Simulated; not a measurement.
**AlAs: a single-point run**

Aim: a sound single-point run of AlAs. The structure is shown as the input types it.

Computed with an electronic-structure code (density functional or hybrid calculation with the settings of its input, plane waves (as first typed), unless a step's input says otherwise).

6 further runs of the same task are left out: 2 for a known fault of the program, 4 that didn't finish.

**1. The system as given**

Symmetry: F-43m, No. 216, cubic system. The conventional cell has a = 5.678 Å, b = 5.678 Å, c = 5.678 Å, α = 90.00°, β = 90.00°, γ = 90.00°. Al (site symmetry -43m) has 4 As at 2.46 Å as nearest neighbours. Around As (site symmetry -43m) lie 4 Al at 2.46 Å.

As a file:

```cif
data_structure
_symmetry_space_group_name_H-M 'F-43m'
_symmetry_Int_Tables_number 216
_cell_length_a 5.6778
_cell_length_b 5.6778
_cell_length_c 5.6778
_cell_angle_alpha 90.000
_cell_angle_beta 90.000
_cell_angle_gamma 90.000
_cell_volume 183.04
loop_
_atom_site_label
_atom_site_type_symbol
_atom_site_symmetry_multiplicity
_atom_site_Wyckoff_symbol
_atom_site_fract_x
_atom_site_fract_y
_atom_site_fract_z
_atom_site_occupancy
Al1 Al 4 a 0.00000 0.00000 0.00000 1
As1 As 4 d 0.25000 0.25000 0.75000 1
```

**2. Input and run**

Contents of input.yaml:

```yaml
crystal:
  lattice:
    - [0.0, 2.8389246378, 2.8389246378]
    - [2.8389246378, 0.0, 2.8389246378]
    - [2.8389246378, 2.8389246378, 0.0]
  atoms:
    - { symbol: Al, position: [0.0, 0.0, 0.0] }
    - { symbol: As, position: [0.25, 0.25, 0.25] }
kpoints:
  mp_grid: { grid: [4, 4, 4] }
hamiltonian:
  xc: hse06
scf:
  occupations: { method: gaussian, width: 1.5 }
  n_extra_bands: 4
output:
  forces: true
  stress: true
  eigenvalues: true
```

Started as:

```bash
$ dft run input.yaml --threads 4 --pin off --max-ram 3686MiB --backend cpu --events-out ev --progress --plain --runs-dir out
```

Log (excerpt; [...] marks lines left out):

```text
Warning: output.stress: scf.convergence.dr2_threshold = 1e-7 eV (the SCF's general default) is looser than the 2e-10 eV advised for a printed stress (1e-10 eV for each atom of the cell: 2). What an SCF threshold leaves in a stress goes as its square root, and in the free energy as the [...]
Warning: output.stress: scf.exx.energy_threshold = 1e-6 eV is looser than the 2e-8 eV advised for a stress under a hybrid functional (1e-8 eV for each atom of the cell: 2). Every SCF of the exchange loop can meet its threshold on dr2 while the loop round them stops early: no threshold on [...]
Warning: RAYON_NUM_THREADS=4 ignored (pool sized by the plan → 4); use --threads N
scf.n_extra_bands = 4 over 9 filled bands (N_el = 18.0): the run solves 13 bands
[...]
Pseudopotentials: kind: paw
Pseudopotential: Al, paw, valence charge 3, recommended cutoff 420 eV (normal), Al.paw
Pseudopotential: As, paw, valence charge 15, recommended cutoff 420 eV (normal), As.paw
Functional definition: HSE06
[...]
Crystal: 2 atoms, lattice volume = 45.761 Å³
Basis set: ecut = 420 eV, 893 PW (Γ), exchange–correlation on 54×54×54 points (8 copies of the dense FFT grid, shifted against one another)
Bands: 13, of which v1, the nominal top of the filled ones, is band 9 counted from 1 (8 counted from 0)
Symmetry: 24 space group operations
Space group: F-43m (ITA 216), of the structure as read, at distance tolerance 3.6e-5 Å
k-points: 8 of 64 (time reversal used)
[...]
SCF iter   1: F=—  HF=-5394.612972 eV  |F-HF|=—  |Δ(HF+E_count)|=         —  Δρ=2.89e-3  dr2=7.95e-3  ethr=1.77e-3  ⟨swp⟩=6.4  Hψ=435  notcnv=0
[...]
Frozen-core exchange: fock
[...]
SCF 2 stopped early in 6 iterations: F = -5396.283252 eV  dr2 = 2.57e-6
hybrid outer 1: dexx = +6.952e-3 eV, tail = 6.34e-5 eV
[...]
Frozen-core exchange: fock
[...]
SCF iter   5: F=-5396.283537 eV  HF=-5396.283537 eV  |F-HF|=1.55e-9  |Δ(HF+E_count)|=   6.98e-9  Δρ=8.56e-7  dr2=8.11e-10  ethr=2.15e-11  ⟨swp⟩=4.0  Hψ=260  notcnv=0
[...]
hybrid outer 2: dexx = +4.252e-7 eV, tail = 1.52e-8 eV, Δε = 3.79e-3 eV (about 1.40e-4 eV left of the loop's levels)
hybrid SCF converged: 2 outer / 11 inner (+7 warm-up), last move |dexx| = 4.25e-7 eV, tail = 1.52e-8 eV
Stability not checked: this state was not tested for a lower state beside it, because the functional holds exact exchange (a hybrid, or Hartree-Fock), whose exchange loop this test does not read (fock_operator; see scf.lower_state_search)
Free energy (F): -5396.283537 eV
Frozen-core exchange: fock
[...]
E sigma→0 (E₀):  -5396.154721 eV
Entropy (-TS):   -0.257632 eV (-128.816 meV/atom)
Fermi energy:    7.008340 eV
[...]
--- Forces (eV/Å), atoms counted from 1 ---
  atom   1  Al     0.00000000    -0.00000000     0.00000000
  atom   2  As    -0.00000000    -0.00000000    -0.00000000
[...]
--- Stress (GPa, compression-positive) ---
        0.730460       0.000000       0.000000
        0.000000       0.730460       0.000000
       -0.000000       0.000000       0.730460
  P = ⅓ Tr σ = 0.7305 GPa (7.305 kbar)
--- Band table (eV; the first three rows and the last of 8) ---
  k-point 0: bands = ["-31.9280", "-31.9280", "-31.9280", "-31.9169", "-31.9169", "-7.1760", "5.8281", "5.8281", "5.8281", "8.6982", "10.9705", "10.9705", "10.9705"]
[...]
```

It took 4.4 s on 4 threads of Arm Neoverse V1, shared host; peak memory 0.62 GiB.

**3. Can this be trusted?**

This run ends as converged, with warnings (stress exchange threshold loose, stress scf threshold loose). Its log warns: «output.stress: scf.convergence.dr2_threshold = 1e-7 eV (the SCF's general default) is looser than the 2e-10 eV advised for a printed stress (1e-10 eV for each atom of the ...»

Look at the input: scf.occupations.method is gaussian; scf.occupations.width is 1.5. A smearing of this width stands for electrons at many thousands of kelvin; it empties bonding states and fills antibonding ones.

To check: delete scf.occupations.width (the default then holds) and set scf.occupations.method to fixed.

**4. Second run, to compare**

Besides the cure, the input differs in output requests.

input.yaml, as its differences from that of step 2:

```diff
@@ -13,3 +13,3 @@
 scf:
-  occupations: { method: gaussian, width: 1.5 }
+  occupations: { method: fixed }
   n_extra_bands: 4
@@ -19 +19,5 @@
   eigenvalues: true
+  write_density: true
+  write_potential: true
+  elf: true
+  volumetric_format: npy
```

Started as:

```bash
$ dft run input.yaml --threads 4 --pin off --max-ram 3686MiB --backend cpu --events-out ev --progress --plain --runs-dir out
```

The main lines of its log:

```text
[...]
Basis set: ecut = 420 eV, 893 PW (Γ), exchange–correlation on 54×54×54 points (8 copies of the dense FFT grid, shifted against one another)
[...]
k-points: 8 of 64 (time reversal used)
[...]
SCF iter   1: F=—  HF=-5394.491104 eV  |F-HF|=—  |Δ(HF+E_count)|=         —  Δρ=7.14e-4  dr2=1.38e-4  ethr=1.77e-3  ⟨swp⟩=2.0  Hψ=705  notcnv=0
preconditioner: auto → none  [insulator: Δε(μ)=1.434 eV  Ē_g=9.788 eV  n_scr=14 (ndim 8)  ℏωp=15.5 eV  f_vac=0.006]
SCF iter   2: F=-5394.491194 eV  HF=-5394.491153 eV  |F-HF|=4.07e-5  |Δ(HF+E_count)|=   4.92e-5  Δρ=3.16e-4  dr2=2.29e-5  ethr=7.69e-7  ⟨swp⟩=5.2  Hψ=369  notcnv=0  defer=1
[...]
SCF iter   3: F=—  HF=-5396.230176 eV  |F-HF|=—  |Δ(HF+E_count)|=   1.17e-6  Δρ=1.45e-5  dr2=5.31e-8  ethr=1.36e-10  ⟨swp⟩=4.6  Hψ=410  notcnv=0
SCF iter   4: F=-5396.230176 eV  HF=-5396.230176 eV  |F-HF|=2.28e-10  |Δ(HF+E_count)|=   1.17e-8  Δρ=3.23e-6  dr2=4.09e-9  ethr=1.36e-10  ⟨swp⟩=3.0  Hψ=288  notcnv=0
[...]
Free energy (F): -5396.230176 eV
[...]
E sigma→0 (E₀):  -5396.230176 eV
Fermi energy:    5.840126 eV
[...]
  P = ⅓ Tr σ = 0.4658 GPa (4.658 kbar)
[...]
```

Wall time 4.1 s (4 threads of Arm Neoverse V1, shared host); peak memory 0.62 GiB.

Axes a, b and c in the maps are those of this run's conventional cell (a, b, c = 5.678, 5.678, 5.678 Å).

Density in a lattice plane of the grid's cell (edges 5.68 and 5.68 Å, at 0.000 of the third edge), which holds Al.

Ten even steps from '0' (0.02 e/Å³) to '9' (0.21 e/Å³):
```
224787532100000123578742
458997542110001124579985
789998654221112245689998
778888765432223456788887
445677777654445677777654
223456788887778888765432
112245689998789998654221
001124579985458997542110
000123578742224787532100
000013468632123686431000
000123578742224787532100
001124579985458997542110
112245689998789998654221
223456788887778888765432
445677777654445677777654
778888765432223456788887
789998654221112245689998
458997542110001124579985
224787532100000123578742
123686431000000013468632
```
Columns run along the first of these edges and rows up along the second, over one cell in 24 and 20 even steps from the bottom left corner. Atoms in the plane (fractional): Al at (0.00, 0.00), Al at (0.50, 0.50).

ELF in the same plane.

Ten even steps from ' ' (0.01) to '@' (0.73):
```
..  ..==**++==::..              ..::==++**==..  
  ..++%%@@%%**==::..          ..::==**%%@@%%++..
--++%%@@@@@@##**==--..      ..--==**##@@@@@@%%++
==++##@@@@@@%%##**++--::..::--++**##%%@@@@@@##++
----++##%%%%%%%%%%##++==----++##%%%%%%%%%%##++--
..::--++**##%%@@@@@@##++==++##@@@@@@%%##**++--::
    ..--==**##@@@@@@%%++--++%%@@@@@@##**==--..  
      ..::==**%%@@%%++..  ..++%%@@%%**==::..    
        ..::==++**==..      ..==**++==::..      
          ..--====::  ......  ::====--..        
        ..::==++**==..  ..  ..==**++==::..      
      ..::==**%%@@%%++..  ..++%%@@%%**==::..    
    ..--==**##@@@@@@%%++--++%%@@@@@@##**==--..  
..::--++**##%%@@@@@@##++==++##@@@@@@%%##**++--::
----++##%%%%%%%%%%##++------++##%%%%%%%%%%##++==
==++##@@@@@@%%##**++--::..::--++**##%%@@@@@@##++
--++%%@@@@@@##**==--..      ..--==**##@@@@@@%%++
  ..++%%@@%%**==::..          ..::==**%%@@%%++..
    ..==**++==::..              ..::==++**==..  
....  ::====--..                  ..--====::  ..
```
Columns run along the first of these edges and rows up along the second, over one cell in 24 and 20 even steps from the bottom left corner. Atoms in the plane (fractional): Al at (0.00, 0.00), Al at (0.50, 0.50).

Both are smooth fields of the valence electrons: close to the nuclei they are not physical.

Outside the cores ELF peaks at 0.94 on the Al–As line, 1.1 Å from Al.

```csv
run,ending,energy change,pressure (GPa),gap (eV),force (eV/Å),cycles,time
first try,converged,+37.7 meV/atom (σ→0),0.7,2.07,0.00,-,4.4 s
second try,converged,0,0.5,2.10,0.00,12,4.1 s
```

**5. What came out**

| quantity | value |
| --- | --- |
| first try | converged |
| fault in the input | smearing far too wide |
| second try | converged, 12 SCF cycles |
| energy (zero set by the potentials) | -5396.2302 eV |
| pressure | 0.47 GPa |
| gap on the mesh | 2.10 eV |
| largest force | 0.000 eV/Å |

Both runs converge, but the first lies +37.7 meV/atom from the second (σ→0 energies, a poor extrapolation at such a width); on mending, the gap on the mesh goes from 2.07 to 2.10 eV. The second, on usual settings, is the one to trust of the two, though its own convergence isn't tested here.
